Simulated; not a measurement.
What a trial cell of Mg2Si relaxes into

The calculation used DFT PBE, scalar-relativistic, plane waves, PAW. Cutoff 420 eV, Γ-centred k mesh, Gaussian smearing, no spin polarisation in the final step.

The start puts Mg2Si on the ThSi2 structure type (I4_1/amd, No. 141), with Si in place of Th, Mg in place of Si, at a guessed volume.

```
Mg Si
1.0
    -2.09722    2.09722    7.29197
     2.09722   -2.09722    7.29197
     2.09722    2.09722   -7.29197
Mg Si
4 2
Cartesian
  0.0000 0.0000 6.0742
  2.0972 0.0000 2.4282
  2.0972 0.0000 4.8637
  0.0000 0.0000 8.5097
  0.0000 0.0000 0.0000
  0.0000 2.0972 3.6460
```

Cell and atoms relax at zero pressure; the relaxation can't lower the symmetry of the start.

Energies over the elements count from the elements' standard structures at the same level, with no empirical corrections.

Describe the relaxed structure.

It keeps I4_1/amd (No. 141), but not the shape of the type it started on. Conventional cell: a = 3.081 Å, c = 25.678 Å. Mg has 4 Si at 2.87 Å and 6 Mg at 3.08–3.10 Å; Si is coordinated by 8 Mg at 2.87 Å and 4 Si at 3.08 Å.

```xyz
6
Lattice="-1.5405 1.5405 12.8388 1.5405 -1.5405 12.8388 1.5405 1.5405 -12.8388" Properties=species:S:1:pos:R:3 pbc="T T T"
Mg    0.0000    0.0000   10.9742
Mg    1.5405    0.0000    4.5548
Mg    1.5405    0.0000    8.2840
Mg    0.0000    0.0000   14.7034
Si    0.0000    0.0000    0.0000
Si    0.0000    1.5405    6.4194
```

What are its volume, energy, density and gap?

The volume per atom is 20.31 Å³ and the density is 2.09 g/cm³. The energy over the elements is 0.12 eV/atom. The gap on the 18×18×18 mesh is 0 eV (a metal).

The final run used a 18×18×18 mesh on its 6-atom cell and 0.10 eV smearing. For metals, differences of a few meV/atom aren't resolved. Symmetry constrained the relaxation, so the result can be a saddle point. The steps took about 23 core-minutes in all.